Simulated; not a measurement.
Computed with DFT PBE, scalar-relativistic, plane waves, PAW. All cells share a 420 eV cutoff and Γ-centred k meshes spaced at most about 0.3 Å⁻¹ (about 0.25 or finer for metals, 2π included). Collinear spin in cells that started with moments and kept them past the coarse steps, no spin elsewhere.

All energies are static (0 K, no zero-point motion).

Two forms of V2SnSe were relaxed alike.

A. (site moments V -1.2, 2.3 μB) Space group P4/mmm (No. 123), tetragonal, a = 3.778 Å, c = 5.499 Å. Around V on its first site lie 4 Sn at 2.67 Å and 2 Se at 2.75 Å; V on its second site has 4 Se at 2.67 Å and 2 Sn at 2.75 Å; Sn has 6 V at 2.67–2.75 Å; around Se lie 6 V at 2.67–2.75 Å.

B. (site moments V 0.8 (×2) μB) Space group P4/mmm (No. 123), tetragonal, a = 3.103 Å, c = 6.887 Å. V has 4 Se at 2.62 Å, 1 V at 2.86 Å, 4 Sn at 2.98 Å and 4 V at 3.10 Å; Sn has 8 V at 2.98 Å, 4 Sn at 3.10 Å and 2 Se at 3.44 Å; Se is surrounded by 8 V at 2.62 Å, 4 Se at 3.10 Å and 2 Sn at 3.44 Å.

Problem. Which is lower in energy, and by how much?

Solution. B is lower, by 141 meV/atom. A has space group P4/mmm (No. 123), 19.6 Å³/atom and no gap on its mesh; B has space group P4/mmm (No. 123), 16.6 Å³/atom and no gap. Counting Sn or V atoms around Se (for each partner element, those within 1.25 times its shortest distance or 1.15 times the sum of covalent radii, where it is the nearest in units of that sum or under 1.3), A has Se 6 and B has Se 8. Their magnetic states differ too, which can make part of the margin. The denser one is the lower, and pressure would at first widen the difference. Both come from invented guesses.

No Hubbard U is applied to the 3d shell of V. The magnetic state reached may not be the lowest. Cells relaxed within their symmetry can be saddle points. Some types were kept out of the candidates beforehand, so the set may lack a known form.

Time and hardware: of two of the runs behind this (PBE cell relaxation; inputs of 4 atoms), the shorter needed 6.9 min of wall time and the longer 8 min, on one thread of Intel Xeon at 2.7 GHz. Launch command: `dft run input.yaml --threads 1 --pin off --max-ram 2560MiB --backend cpu --events-out ev --progress --plain --runs-dir out`. The hosts were shared, and the program was a development build.
